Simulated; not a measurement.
**LuHg (CsCl type): other levels of theory at one geometry**

The task here is to estimate one member of a computed series from the others.

Method: DFT at several levels, plane waves, PAW.

1 further run of the same task is left out (it didn't finish).

### The starting structure

It takes space group Pm-3m (No. 221, cubic). The conventional cell has a = 3.655 Å, b = 3.655 Å, c = 3.655 Å, α = 90.00°, β = 90.00°, γ = 90.00°. Lu (site symmetry m-3m) has 8 Hg at 3.17 Å as nearest neighbours. Hg (site symmetry m-3m) has 8 Lu at 3.17 Å as nearest neighbours.

Structure file:

```cif
data_structure
_symmetry_space_group_name_H-M 'P 1'
_symmetry_Int_Tables_number 1
_cell_length_a 3.6548
_cell_length_b 3.6548
_cell_length_c 3.6548
_cell_angle_alpha 90.000
_cell_angle_beta 90.000
_cell_angle_gamma 90.000
_cell_volume 48.82
loop_
_atom_site_label
_atom_site_type_symbol
_atom_site_fract_x
_atom_site_fract_y
_atom_site_fract_z
_atom_site_occupancy
Lu1 Lu 0.00000 0.00000 0.00000 1
Hg1 Hg 0.50000 0.50000 0.50000 1
```

An earlier run at PBE left this cell at 24.410 Å³/atom and 0.00 GPa (10×10×10 mesh), metallic.

Levels to run: PBE+SOC; r²SCAN; PBEsol; LDA. Hardware: 2 threads of Arm Neoverse V1, shared host.

Set-up of the first run:

input.yaml reads:

```yaml
crystal:
  lattice:
    - [3.6548011791, 0.0, 0.0]
    - [0.0, 3.6548011791, 0.0]
    - [0.0, 0.0, 3.6548011791]
  atoms:
    - { symbol: Lu, position: [0.0, 0.0, 0.0] }
    - { symbol: Hg, position: [0.5, 0.5, 0.5] }
basis:
  ecutwfc: 420
  ecutrho_ratio: 4
kpoints:
  mp_grid: { grid: [10, 10, 10] }
hamiltonian:
  xc: pbe
scf:
  occupations: { method: gaussian, width: 0.05 }
output:
  forces: true
  stress: true
  eigenvalues: true
  populations: true
  hubbard: { sites: [{ species: Lu, l: f }] }
  dos: { projected: true, de: 0.02 }
  write_density: true
  write_potential: true
  elf: true
  volumetric_format: npy
magnetization:
  noncollinear: true
  spin_orbit: true
```

The run is started by

```
$ dft run input.yaml --threads 2 --pin off --max-ram 2662MiB --backend cpu --events-out ev --progress --plain --runs-dir out
```

Steps of the session up to this table: PBE+SOC; r²SCAN; PBEsol; LDA.

One table of the session follows, with a row left open; its other results are not shown here.

| level | pressure (GPa) |
| --- | --- |
| PBE | 0.0 |
| LDA | ? |
| PBEsol | -3.8 |
| PBE+SOC | -1.0 |
| r²SCAN | -2.2 |

Estimate the missing values for LDA.

**Answer.** pressure (GPa): -6.7. In the column «pressure (GPa)» it is the lowest.

The pressure runs from -6.7 GPa (LDA) to 0.0 GPa (PBE); a negative pressure means that level wants a smaller cell, a positive one a larger cell. Total energies of different levels have different zeros and can't be compared.

Wall-clock times with 2 atoms in the input: LDA single point, 3.3 s; PBEsol single point, 3.8 s; r2SCAN single point, 8.9 s; PBE single point, 15 s; PBE single point with spin-orbit coupling, 30 s. They ran on 2 threads of Arm Neoverse V1. Each time covers all that its run computed. The machines were shared with other jobs. The program was a development build.
